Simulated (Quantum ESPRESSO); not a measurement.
# 2H-WSe2, 2 layers, AA' stacking, stepped through the field along the normal, part 3 of 4

Wanted: a table for 2H-WSe2, 2 layers, AA' stacking against the field along the normal, and what can be fitted to it.

Quantum ESPRESSO 7.5; plane-wave DFT, PBE, GBRV ultrasoft pseudopotentials.

So far. Step 2 (Relaxing cell and ions of the reference):  The last row is no step: it is a fresh SCF in the final cell with a new plane-wave basis, +2 meV from the row before.

### 5. Band structure, 0 V/Å

Bands along a path place the edges.

m0.bands.in

```
&control
  prefix = 'm0.bands'
  outdir = './out'
  pseudo_dir = './pseudo'
  calculation = 'bands'
  tefield = .true.
  dipfield = .true.
/
&system
  ibrav = 0
  nat = 6
  ntyp = 2
  ecutwfc = 40
  ecutrho = 200
  occupations = 'smearing'
  smearing = 'fd'
  degauss = 0.002
  edir = 3
  emaxpos = 0.97
  eopreg = 0.04
  eamp = 0.0
  nbnd = 32
/
&electrons
  conv_thr = 1e-07
  mixing_beta = 0.4
  electron_maxstep = 120
  mixing_mode = 'local-TF'
/
ATOMIC_SPECIES
  Se  78.9710  se_pbe_v1.uspp.F.UPF
  W   183.8400  w_pbe_v1.2.uspp.F.UPF
CELL_PARAMETERS angstrom
  3.28474728900000 0.00000000000000 0.00000000000000
  -1.64237364400000 2.84467459700000 0.00000000000000
  0.00000000000000 0.00000000000000 27.68069586800000
ATOMIC_POSITIONS crystal
  Se  0.333333333300 0.666666666700 0.322526183100
  W   0.000000000000 0.000000000000 0.383426254700
  Se  0.333333333300 0.666666666700 0.444315438000
  Se  0.000000000000 0.000000000000 0.555684562000
  W   0.333333333300 0.666666666700 0.616573745300
  Se  0.000000000000 0.000000000000 0.677473816900
K_POINTS crystal_b
4
  0.0000000000 0.0000000000 0.0000000000 10
  0.5000000000 0.0000000000 0.0000000000 10
  0.3333333333 0.3333333333 0.0000000000 10
  0.0000000000 0.0000000000 0.0000000000 1
```

On the command line:

```bash
cp -r out/m0.scf.save out/m0.bands.save
cp out/m0.scf.xml out/m0.bands.xml
OMP_NUM_THREADS=1 mpirun -n 4 pw.x -nk 4 -in m0.bands.in > m0.bands.out
```

The program printed:

```text
[banner, memory and clock lines left out]
Program PWSCF v.7.5 starts

          URL

     Presently no symmetry can be used with electric field

     Atomic positions and unit cell read from directory:
     ./out/m0.bands.save/

     G-vector sticks info

     bravais-lattice index     =            0
     lattice parameter (alat)  =       6.2073  a.u.
     unit-cell volume          =    1745.4530 (a.u.)^3
     number of atoms/cell      =            6
     number of atomic types    =            2
     number of electrons       =        52.00
     number of Kohn-Sham states=           32
     kinetic-energy cutoff     =      40.0000  Ry
     charge density cutoff     =     200.0000  Ry
     Exchange-correlation= SLA  PW   PBE  PBE
                           (   1   4   3   4   0   0   0)

     celldm(1)=   6.207273  celldm(2)=   0.000000  celldm(3)=   0.000000
     celldm(4)=   0.000000  celldm(5)=   0.000000  celldm(6)=   0.000000

     crystal axes: (cart. coord. in units of alat)
               a(1) = (   1.000000   0.000000   0.000000 )
               a(2) = (  -0.500000   0.866025   0.000000 )
               a(3) = (   0.000000   0.000000   8.427040 )

     reciprocal axes: (cart. coord. in units 2 pi/alat)
               b(1) = (  1.000000  0.577350 -0.000000 )
               b(2) = (  0.000000  1.154701  0.000000 )
               b(3) = (  0.000000 -0.000000  0.118666 )

     PseudoPot. # 1 for Se read from file:
     ./pseudo/se_pbe_v1.uspp.F.UPF
     Pseudo is Ultrasoft + core correction, Zval =  6.0
     Generated by new atomic code, or converted to UPF format
     Using radial grid of  877 points,  6 beta functions with:
                l(1) =   0
                l(2) =   0
                l(3) =   1
                l(4) =   1
                l(5) =   2
                l(6) =   2
     Q(r) pseudized with  8 coefficients,  rinner =    1.300   1.300   1.300
                                                       1.300   1.300

     PseudoPot. # 2 for W  read from file:
     ./pseudo/w_pbe_v1.2.uspp.F.UPF
     Pseudo is Ultrasoft + core correction, Zval = 14.0
     Generated by new atomic code, or converted to UPF format
     Using radial grid of  923 points,  8 beta functions with:
                l(1) =   0
                l(2) =   0
                l(3) =   0
                l(4) =   1
                l(5) =   1
                l(6) =   2
                l(7) =   2
                l(8) =   3
     Q(r) pseudized with  6 coefficients,  rinner =    1.350   1.350   1.350
                                                       1.350   1.350   1.350
                                                       1.350

     atomic species   valence    mass     pseudopotential
     Se                6.00    78.97100     Se( 1.00)
     W                14.00   183.84000     W ( 1.00)

     No symmetry found

   Cartesian axes

     site n.     atom                  positions (alat units)
         1        Se     tau(   1) = (   0.0000000   0.5773503   2.7179410  )
         2        W      tau(   2) = (   0.0000000   0.0000000   3.2311483  )
         3        Se     tau(   3) = (   0.0000000   0.5773503   3.7442638  )
         4        Se     tau(   4) = (   0.0000000   0.0000000   4.6827759  )
         5        W      tau(   5) = (   0.0000000   0.5773503   5.1958914  )
         6        Se     tau(   6) = (   0.0000000   0.0000000   5.7090988  )

     number of k points=    31  Fermi-Dirac smearing, width (Ry)=  0.0020
                       cart. coord. in units 2pi/alat
        k(    1) = (   0.0000000   0.0000000   0.0000000), wk =   0.0645161
        k(    2) = (   0.0500000   0.0288675   0.0000000), wk =   0.0645161
        k(    3) = (   0.1000000   0.0577350   0.0000000), wk =   0.0645161
        k(    4) = (   0.1500000   0.0866025   0.0000000), wk =   0.0645161
        k(    5) = (   0.2000000   0.1154701   0.0000000), wk =   0.0645161
        k(    6) = (   0.2500000   0.1443376   0.0000000), wk =   0.0645161
        k(    7) = (   0.3000000   0.1732051   0.0000000), wk =   0.0645161
        k(    8) = (   0.3500000   0.2020726   0.0000000), wk =   0.0645161
        k(    9) = (   0.4000000   0.2309401   0.0000000), wk =   0.0645161
        k(   10) = (   0.4500000   0.2598076   0.0000000), wk =   0.0645161
        k(   11) = (   0.5000000   0.2886751   0.0000000), wk =   0.0645161
        k(   12) = (   0.4833333   0.3175426   0.0000000), wk =   0.0645161
        k(   13) = (   0.4666667   0.3464102   0.0000000), wk =   0.0645161
        k(   14) = (   0.4500000   0.3752777   0.0000000), wk =   0.0645161
        k(   15) = (   0.4333333   0.4041452   0.0000000), wk =   0.0645161
        k(   16) = (   0.4166667   0.4330127   0.0000000), wk =   0.0645161
        k(   17) = (   0.4000000   0.4618802   0.0000000), wk =   0.0645161
        k(   18) = (   0.3833333   0.4907477   0.0000000), wk =   0.0645161
        k(   19) = (   0.3666667   0.5196152   0.0000000), wk =   0.0645161
        k(   20) = (   0.3500000   0.5484828   0.0000000), wk =   0.0645161
        k(   21) = (   0.3333333   0.5773503   0.0000000), wk =   0.0645161
        k(   22) = (   0.3000000   0.5196152   0.0000000), wk =   0.0645161
        k(   23) = (   0.2666667   0.4618802   0.0000000), wk =   0.0645161
        k(   24) = (   0.2333333   0.4041452   0.0000000), wk =   0.0645161
        k(   25) = (   0.2000000   0.3464102   0.0000000), wk =   0.0645161
        k(   26) = (   0.1666667   0.2886751   0.0000000), wk =   0.0645161
        k(   27) = (   0.1333333   0.2309401   0.0000000), wk =   0.0645161
        k(   28) = (   0.1000000   0.1732051   0.0000000), wk =   0.0645161
        k(   29) = (   0.0666667   0.1154701   0.0000000), wk =   0.0645161
        k(   30) = (   0.0333333   0.0577350   0.0000000), wk =   0.0645161
        k(   31) = (   0.0000000   0.0000000   0.0000000), wk =   0.0645161

     Dense  grid:    82987 G-vectors     FFT dimensions: (  27,  27, 240)

     Smooth grid:    59767 G-vectors     FFT dimensions: (  25,  25, 216)

     The potential is recalculated from file :
     ./out/m0.bands.save/charge-density

     negative rho (up, down):  1.407E-01 0.000E+00

     Adding external electric field

     Computed dipole along edir(3) :
        Dipole               -0.0000 Ry au,         -0.0000 Debye
        Dipole field         -0.0000 Ry au,

        Potential amp.        0.0000 Ry
        Total length         50.2166 bohr

     Starting wfcs are   42 randomized atomic wfcs

     Band Structure Calculation
     Davidson diagonalization with overlap
     c_bands:  1 eigenvalues not converged

     ethr =  1.92E-10,  avg # of iterations = 56.5

     End of band structure calculation

[...]
k = 0.4500 0.2598 0.0000 (  7454 PWs)   bands (ev):

   -71.6510 -71.6510 -35.9945 -35.9945 -35.8591 -35.8589 -35.8209 -35.8209
   -10.5357 -10.4521 -10.2655 -10.2025  -3.9945  -3.8301  -2.8267  -2.6922
    -2.0071  -1.6372  -0.5718  -0.5148   0.0798   0.2515   1.2373   1.3561
     1.4190   1.5533   4.8271   4.8579   4.9742   5.1801   5.8084   6.3994

          k = 0.5000 0.2887 0.0000 (  7464 PWs)   bands (ev):

   -71.6507 -71.6507 -36.0002 -36.0002 -35.8581 -35.8580 -35.8222 -35.8221
   -10.4605 -10.3869 -10.2284 -10.1783  -4.0940  -3.9293  -2.8942  -2.7720
    -1.9936  -1.6317  -0.6035  -0.5462   0.0838   0.2157   1.3161   1.3924
     1.4400   1.5801   4.8624   4.8840   5.0981   5.2938   5.8348   6.3810

          k = 0.4833 0.3175 0.0000 (  7476 PWs)   bands (ev):

   -71.6507 -71.6507 -35.9996 -35.9995 -35.8580 -35.8578 -35.8239 -35.8239
   -10.4542 -10.3811 -10.2243 -10.1748  -4.0776  -3.9134  -2.8917  -2.7755
    -1.9883  -1.6277  -0.6181  -0.5783   0.0839   0.2283   1.1147   1.2147
     1.5719   1.6956   4.8653   4.8683   5.1064   5.3063   5.8669   6.4012

          k = 0.4667 0.3464 0.0000 (  7470 PWs)   bands (ev):

   -71.6506 -71.6506 -35.9972 -35.9971 -35.8576 -35.8574 -35.8287 -35.8286
   -10.4356 -10.3641 -10.2125 -10.1645  -4.0284  -3.8662  -2.8852  -2.7866
    -1.9728  -1.6166  -0.6621  -0.6579   0.0824   0.2562   0.7966   0.9103
     1.6958   1.8248   4.8272   4.8656   5.1333   5.3369   5.9584   6.2839

          k = 0.4500 0.3753 0.0000 (  7478 PWs)   bands (ev):

   -71.6505 -71.6505 -35.9933 -35.9932 -35.8570 -35.8569 -35.8365 -35.8364
   -10.4059 -10.3369 -10.1936 -10.1481  -3.9477  -3.7891  -2.8772  -2.8067
    -1.9491  -1.6008  -0.7717  -0.7135   0.0744   0.2792   0.4252   0.5519
     1.7853   1.9243   4.7680   4.8402   5.1859   5.3745   5.9994   6.0889

          k = 0.4333 0.4041 0.0000 (  7468 PWs)   bands (ev):

   -71.6503 -71.6503 -35.9879 -35.9877 -35.8563 -35.8562 -35.8466 -35.8465
   -10.3667 -10.3016 -10.1690 -10.1271  -3.8370  -3.6842  -2.8716  -2.8371
    -1.9199  -1.5842  -0.8826  -0.7748  -0.0144   0.0981   0.1427   0.3048
     1.8585   2.0061   4.6918   4.7724   5.2635   5.4156   5.7177   6.1205

          k = 0.4167 0.4330 0.0000 (  7458 PWs)   bands (ev):

   -71.6501 -71.6501 -35.9812 -35.9810 -35.8588 -35.8585 -35.8554 -35.8554
   -10.3206 -10.2606 -10.1402 -10.1031  -3.6989  -3.5551  -2.8781  -2.8731
    -1.8885  -1.5724  -0.9772  -0.8410  -0.3935  -0.2542   0.0569   0.2878
     1.9309   2.0832   4.5952   4.6631   5.3076   5.4633   5.5244   5.9401

          k = 0.4000 0.4619 0.0000 (  7442 PWs)   bands (ev):

   -71.6499 -71.6499 -35.9732 -35.9731 -35.8720 -35.8720 -35.8547 -35.8545
   -10.2707 -10.2176 -10.1097 -10.0785  -3.5375  -3.4073  -2.9274  -2.8853
    -1.8582  -1.5753  -1.0511  -0.9657  -0.7044  -0.6352   0.0304   0.2545
     2.0126   2.1645   4.4773   4.5233   5.1697   5.5200   5.5721   5.7691

          k = 0.3833 0.4907 0.0000 (  7436 PWs)   bands (ev):

   -71.6497 -71.6497 -35.9644 -35.9644 -35.8861 -35.8860 -35.8538 -35.8537
   -10.2210 -10.1767 -10.0800 -10.0557  -3.3595  -3.2492  -2.9796  -2.9082
    -1.8348  -1.6240  -1.2184  -1.1519  -0.9160  -0.8128   0.0049   0.2029
     2.1056   2.2534   4.3445   4.3693   5.0124   5.5600   5.6688   5.6901

          k = 0.3667 0.5196 0.0000 (  7430 PWs)   bands (ev):

   -71.6496 -71.6496 -35.9550 -35.9550 -35.9001 -35.8998 -35.8531 -35.8530
   -10.1759 -10.1432 -10.0540 -10.0376  -3.1799  -3.0962  -3.0246  -2.9368
    -1.8373  -1.7874  -1.3817  -1.3513  -0.9835  -0.8519  -0.0120   0.1393
     2.2017   2.3441   4.2130   4.2229   4.8993   5.5103   5.7124   5.7976

          k = 0.3500 0.5485 0.0000 (  7432 PWs)   bands (ev):

   -71.6495 -71.6495 -35.9460 -35.9459 -35.9122 -35.9120 -35.8526 -35.8525
   -10.1408 -10.1228 -10.0349 -10.0266  -3.0813  -3.0000  -2.9780  -2.9614
    -1.9943  -1.8916  -1.4683  -1.4375  -0.9654  -0.8846  -0.0102   0.0733
     2.2802   2.4192   4.1100   4.1129   4.8349   5.4655   5.7918   5.8620

          k = 0.3333 0.5774 0.0000 (  7446 PWs)   bands (ev):

   -71.6494 -71.6494 -35.9413 -35.9413 -35.9181 -35.9179 -35.8525 -35.8525
   -10.1213 -10.1212 -10.0252 -10.0252  -3.0875  -2.9729  -2.9353  -2.9353
    -2.0864  -1.9342  -1.4702  -1.4702  -0.9246  -0.9246   0.0186   0.0187
     2.3120   2.4505   4.0700   4.0701   4.8150   5.4517   5.8559   5.8559

          k = 0.3000 0.5196 0.0000 (  7432 PWs)   bands (ev):

   -71.6496 -71.6496 -35.9518 -35.9518 -35.9022 -35.9020 -35.8532 -35.8532
   -10.1927 -10.1530 -10.0617 -10.0400  -3.1008  -3.0659  -3.0029  -2.9131
    -1.8081  -1.7819  -1.5412  -1.3303  -1.0265  -0.8483   0.0076   0.1617
     2.1870   2.3183   4.2003   4.2435   4.8735   5.4807   5.6270   5.8327

          k = 0.2667 0.4619 0.0000 (  7430 PWs)   bands (ev):

   -71.6502 -71.6502 -35.9584 -35.9583 -35.8781 -35.8780 -35.8560 -35.8559
   -10.3771 -10.3029 -10.1604 -10.1063  -3.2030  -3.1617  -2.7933  -2.7069
    -1.7334  -1.6459  -1.2862  -1.0696  -1.0347  -0.8033   0.1828   0.3828
     1.9454   2.0480   4.3088   4.5642   4.9858   5.3509   5.3969   5.6681

          k = 0.2333 0.4041 0.0000 (  7450 PWs)   bands (ev):

   -71.6513 -71.6513 -35.9525 -35.9523 -35.8608 -35.8606 -35.8542 -35.8542
   -10.6663 -10.5646 -10.3152 -10.2246  -3.1139  -3.0572  -2.4310  -2.3448
    -1.9347  -1.6969  -1.2481  -0.8823  -0.5997  -0.4932   0.4806   0.6266
     1.7605   1.8246   4.1001   4.6059   5.0589   5.1818   5.1907   5.6124

          k = 0.2000 0.3464 0.0000 (  7456 PWs)   bands (ev):

   -71.6528 -71.6528 -35.9332 -35.9332 -35.8673 -35.8670 -35.8320 -35.8320
   -11.0248 -10.9033 -10.5066 -10.3810  -2.8926  -2.7555  -2.2462  -1.9902
    -1.8798  -1.7549  -1.2062  -0.8037  -0.0499  -0.0281   0.8062   0.8463
     1.6561   1.6923   3.8551   4.3606   4.9784   5.0143   5.0839   5.5154

          k = 0.1667 0.2887 0.0000 (  7462 PWs)   bands (ev):

   -71.6546 -71.6546 -35.9029 -35.9028 -35.8749 -35.8748 -35.8126 -35.8125
   -11.4065 -11.2724 -10.7113 -10.5549  -2.9346  -2.4178  -2.1447  -2.1261
    -1.4519  -1.2164  -0.9270  -0.6103   0.3865   0.3915   1.0093   1.0934
     1.5782   1.6054   3.8195   4.2815   4.7886   4.8817   4.9440   5.3760

          k = 0.1333 0.2309 0.0000 (  7470 PWs)   bands (ev):

   -71.6566 -71.6566 -35.8834 -35.8833 -35.8660 -35.8660 -35.7963 -35.7961
   -11.7698 -11.6283 -10.9073 -10.7254  -3.2893  -2.7026  -1.6679  -1.6250
    -1.1730  -0.6810  -0.3468  -0.2129   0.5664   0.5769   1.1056   1.2979
     1.5908   1.6630   4.0053   4.4219   4.7566   4.7883   4.8945   5.2260

          k = 0.1000 0.1732 0.0000 (  7435 PWs)   bands (ev):

   -71.6584 -71.6584 -35.8909 -35.8909 -35.8282 -35.8281 -35.7833 -35.7832
   -12.0824 -11.9372 -11.0769 -10.8752  -3.6552  -3.0592  -1.0625  -1.0357
    -0.9265  -0.2537   0.2834   0.3482   0.4620   0.4750   1.1526   1.3938
     1.7122   1.9550   4.3356   4.6391   4.8058   4.9412   5.0474   5.1342

          k = 0.0667 0.1155 0.0000 (  7467 PWs)   bands (ev):

   -71.6599 -71.6598 -35.8974 -35.8974 -35.7962 -35.7960 -35.7742 -35.7741
   -12.3211 -12.1743 -11.2069 -10.9910  -3.9505  -3.3512  -0.6977  -0.4929
    -0.4748   0.1549   0.2741   0.2872   0.8044   0.8451   1.1841   1.3911
     1.7896   2.2618   4.7965   4.9303   4.9811   5.1359   5.1998   5.3205

          k = 0.0333 0.0577 0.0000 (  7477 PWs)   bands (ev):

   -71.6608 -71.6608 -35.9015 -35.9014 -35.7746 -35.7744 -35.7687 -35.7686
   -12.4704 -12.3230 -11.2883 -11.0639  -4.1398  -3.5398  -0.5291  -0.0704
    -0.0584   0.1378   0.1484   0.5333   1.1123   1.1450   1.2197   1.3007
     1.8021   2.4464   5.2434   5.2451   5.2984   5.3060   5.3808   5.4714

          k = 0.0000 0.0000 0.0000 (  7485 PWs)   bands (ev):

   -71.6612 -71.6612 -35.9028 -35.9027 -35.7671 -35.7671 -35.7668 -35.7668
   -12.5212 -12.3737 -11.3160 -11.0888  -4.2048  -3.6049  -0.4671   0.0888
     0.0888   0.0988   0.0988   0.7335   1.2084   1.2084   1.2395   1.2395
     1.7978   2.5005   5.3432   5.3432   5.3881   5.3881   5.4844   5.4844

     XML data file, pseudopotentials, collected wavefunctions

                                        0.00s GPU  (     530 calls)
```

Run time: 49 s. Hardware: 4 MPI ranks of Arm Neoverse V1, shared host; peak memory 0.43 GiB; 3.3 min of CPU time.

Numbers from this step:

```
valence top, on the run's zero       : 2.500 eV
conduction bottom, on the run's zero : 3.819 eV
```

Band numbers count within the set of bands kept for display. The electronic bands at the labelled points (eV, zero at the highest filled level of the SCF mesh; v1 is the highest filled band, c1 the lowest empty one):

| point | v4 | v3 | v2 | v1 | c1 | c2 | c3 | c4 |
| --- | --- | --- | --- | --- | --- | --- | --- | --- |
| Γ | -1.26 | -1.26 | -0.70 | 0.00 | 2.84 | 2.84 | 2.89 | 2.89 |
| halfway | -1.62 | -1.61 | -1.12 | -1.05 | 1.64 | 2.06 | 2.24 | 2.37 |
| M | -1.18 | -1.11 | -1.06 | -0.92 | 2.36 | 2.38 | 2.60 | 2.79 |
| halfway | -2.44 | -2.21 | -0.57 | -0.42 | 2.09 | 2.16 | 2.81 | 2.96 |
| K | -2.48 | -2.48 | -0.19 | -0.05 | 1.57 | 1.57 | 2.31 | 2.95 |
| halfway | -1.49 | -1.41 | -0.92 | -0.90 | 1.32 | 1.78 | 2.29 | 2.38 |
| Γ | -1.26 | -1.26 | -0.70 | 0.00 | 2.84 | 2.84 | 2.89 | 2.89 |

Along this path the valence top lies at Γ and the conduction bottom between K and Γ. The valence levels at Γ and K lie only 0.05 eV apart, so strain, functional or spin-orbit coupling can change their order; in real monolayers of this family spin-orbit coupling lifts K.

### 6. Ground state, 0.05 V/Å

m1.scf.in

```
&control
  prefix = 'm1.scf'
  outdir = './out'
  pseudo_dir = './pseudo'
  calculation = 'scf'
  tprnfor = .true.
  tefield = .true.
  dipfield = .true.
/
&system
  ibrav = 0
  nat = 6
  ntyp = 2
  ecutwfc = 40
  ecutrho = 200
  occupations = 'smearing'
  smearing = 'fd'
  degauss = 0.002
  edir = 3
  emaxpos = 0.97
  eopreg = 0.04
  eamp = 0.00097235
  nbnd = 32
/
&electrons
  conv_thr = 1e-09
  mixing_beta = 0.4
  electron_maxstep = 120
  mixing_mode = 'plain'
  startingpot = 'file'
/
ATOMIC_SPECIES
  Se  78.9710  se_pbe_v1.uspp.F.UPF
  W   183.8400  w_pbe_v1.2.uspp.F.UPF
CELL_PARAMETERS angstrom
  3.28474728900000 0.00000000000000 0.00000000000000
  -1.64237364400000 2.84467459700000 0.00000000000000
  0.00000000000000 0.00000000000000 27.68069586800000
ATOMIC_POSITIONS crystal
  Se  0.333333333300 0.666666666700 0.322526183100
  W   0.000000000000 0.000000000000 0.383426254700
  Se  0.333333333300 0.666666666700 0.444315438000
  Se  0.000000000000 0.000000000000 0.555684562000
  W   0.333333333300 0.666666666700 0.616573745300
  Se  0.000000000000 0.000000000000 0.677473816900
K_POINTS automatic
  12 12 1 0 0 0
```

On the command line:

```bash
cp -r out/m0.scf.save out/m1.scf.save
OMP_NUM_THREADS=1 mpirun -n 4 pw.x -nk 4 -in m1.scf.in > m1.scf.out
```

The program printed:

```text
[banner, memory and clock lines left out]
Program PWSCF v.7.5 starts
[...]
number of electrons       =        52.00
     number of Kohn-Sham states=           32
     kinetic-energy cutoff     =      40.0000  Ry
     charge density cutoff     =     200.0000  Ry
[...]
number of k points=    74  Fermi-Dirac smearing, width (Ry)=  0.0020
[...]
Dense  grid:    82987 G-vectors     FFT dimensions: (  27,  27, 240)
[...]
The initial density is read from file :
[...]
negative rho (up, down):  1.407E-01 0.000E+00
[...]
Starting wfcs are   42 randomized atomic wfcs
[...]
negative rho (up, down):  1.408E-01 0.000E+00
[...]
estimated scf accuracy    <       0.00604663 Ry
[...]
negative rho (up, down):  1.408E-01 0.000E+00
[...]
estimated scf accuracy    <       0.08707701 Ry
[...]
negative rho (up, down):  1.408E-01 0.000E+00
[...]
estimated scf accuracy    <       0.00003622 Ry
[...]
negative rho (up, down):  1.407E-01 0.000E+00
[...]
estimated scf accuracy    <       0.00001567 Ry
[...]
negative rho (up, down):  1.407E-01 0.000E+00
[...]
estimated scf accuracy    <       0.00000592 Ry
[...]
negative rho (up, down):  1.407E-01 0.000E+00
[...]
estimated scf accuracy    <       0.00000217 Ry
[...]
negative rho (up, down):  1.407E-01 0.000E+00
[...]
estimated scf accuracy    <       0.00000024 Ry
[...]
negative rho (up, down):  1.407E-01 0.000E+00
[...]
estimated scf accuracy    <       0.00000016 Ry
[...]
negative rho (up, down):  1.407E-01 0.000E+00
[...]
estimated scf accuracy    <       0.00000002 Ry
[...]
negative rho (up, down):  1.407E-01 0.000E+00
[...]
estimated scf accuracy    <          5.5E-09 Ry
[...]
negative rho (up, down):  1.407E-01 0.000E+00
[...]
estimated scf accuracy    <          2.2E-09 Ry
[...]
negative rho (up, down):  1.407E-01 0.000E+00
[...]
Computed dipole along edir(3) :
        Dipole                0.0548 Ry au,          0.1394 Debye
        Dipole field          0.0004 Ry au,
        E field amplitude [Ha a.u.]:  9.7235E-04
        Potential amp.        0.0580 Ry
        Total length         50.2166 bohr
[...]
the Fermi energy is     3.1306 ev
!    total energy              =    -492.92375491 Ry
     estimated scf accuracy    <          5.8E-11 Ry
     smearing contrib. (-TS)   =      -0.00000000 Ry
     internal energy E=F+TS    =    -492.92375491 Ry
[...]
one-electron contribution =   -2998.10396826 Ry
     hartree contribution      =    1504.44968733 Ry
     xc contribution           =    -201.48703168 Ry
     ewald contribution        =    1202.21764269 Ry
     electric field correction =      -0.00008500 Ry
     convergence has been achieved in  12 iterations
     negative rho (up, down):  1.407E-01 0.000E+00
[...]
Total force =     0.007839     Total SCF correction =     0.000042
[...]
```

Run time: 2.3 min. Hardware: 4 MPI ranks; peak memory 1.1 GiB; 9.1 min of CPU time.

This step gave:

```
free energy                          : -6706.5693 eV
Fermi energy                         : 3.131 eV
dipole along the normal              : 0.02902 e·Å
valence top, on the run's zero       : 2.509 eV
conduction bottom, on the run's zero : 3.827 eV
gap by band count                    : 1.318 eV
```

(Continued in part 4 of 4.)

[Logs are printed without paths, hosts, clocks, repeated set-up lines and the standing remarks that a program may print on its own settings, such as how far it seeks lower states.]

[Hosts, paths, dates, database ids (printed as entryN), source tags and the programs' standing remarks are cut or masked in the printed files.]

[Maps of the electrostatic potential energy from the unnamed code leave out the sawtooth potential of an applied field or a dipole correction, so their vacuum need not be flat; planar profiles and work functions include it.]
